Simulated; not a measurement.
Suppose Cd4SeS3 takes space group P3m1 (No. 156), with Cd on 1b, 1a, 1a and 1b; Se on 1a; S on 1b, 1a and 1b. This trial cell of Cd4SeS3 was written down by chemical analogy.

All numbers below come from DFT PBE, scalar-relativistic, plane waves, PAW. Cutoff 420 eV, Γ-centred mesh, Gaussian smearing, no spin polarisation.

Energies over the elements count from the elements' standard structures at the same level, with no fitted energy shifts.

Question: Predict the relaxed structure.

Answer:

Space group P3m1 (No. 156). a = 4.241 Å, b = 4.241 Å, c = 13.828 Å, α = 90.00°, β = 90.00°, γ = 120.00°
| atom | site | symmetry | x | y | z |
| --- | --- | --- | --- | --- | --- |
| Cd | 1b | 3m. | 0.3333 | 0.6667 | 0.4405 |
| Cd | 1a | 3m. | 0.0000 | 0.0000 | 0.6852 |
| Cd | 1a | 3m. | 0.0000 | 0.0000 | 0.1958 |
| Cd | 1b | 3m. | 0.3333 | 0.6667 | 0.9295 |
| Se | 1a | 3m. | 0.0000 | 0.0000 | 0.0016 |
| S | 1b | 3m. | 0.3333 | 0.6667 | 0.2544 |
| S | 1a | 3m. | 0.0000 | 0.0000 | 0.4991 |
| S | 1b | 3m. | 0.3333 | 0.6667 | 0.7438 |

Cd on its first site has 4 S at 2.57–2.58 Å; Cd on its second site has 4 S at 2.57–2.58 Å; Se is surrounded by 4 Cd at 2.64–2.69 Å; S on its first site has 4 Cd at 2.57–2.58 Å; 4 more sites not described. Another local minimum with the same sites may exist.

Question: And its energy and gap?

Answer: The formation energy is −0.646 eV/atom and the gap on the 6×6×2 mesh of the 8-atom cell is 0.74 eV. It lies below the elements, which doesn't yet make it stable against other compounds or structures.

The last run used Gaussian smearing of 0.02 eV. Kohn–Sham gaps at this level usually fall short of measured ones. The reference forms of S and Se are held partly by dispersion forces, which this level lacks. A structure relaxed within its symmetry needn't be a true minimum.

Cost: of two of the runs behind this (PBE cell relaxation; inputs of 8 atoms), the shorter needed 9.2 s of wall time and the longer 32 s, on one thread of Intel Xeon 6975P-C (Granite Rapids). Launch command: `dft run input.yaml --threads 1 --pin off --max-ram 2560MiB --backend cpu --events-out ev --progress --plain --runs-dir out`. The hosts were shared, and the program was a development build.
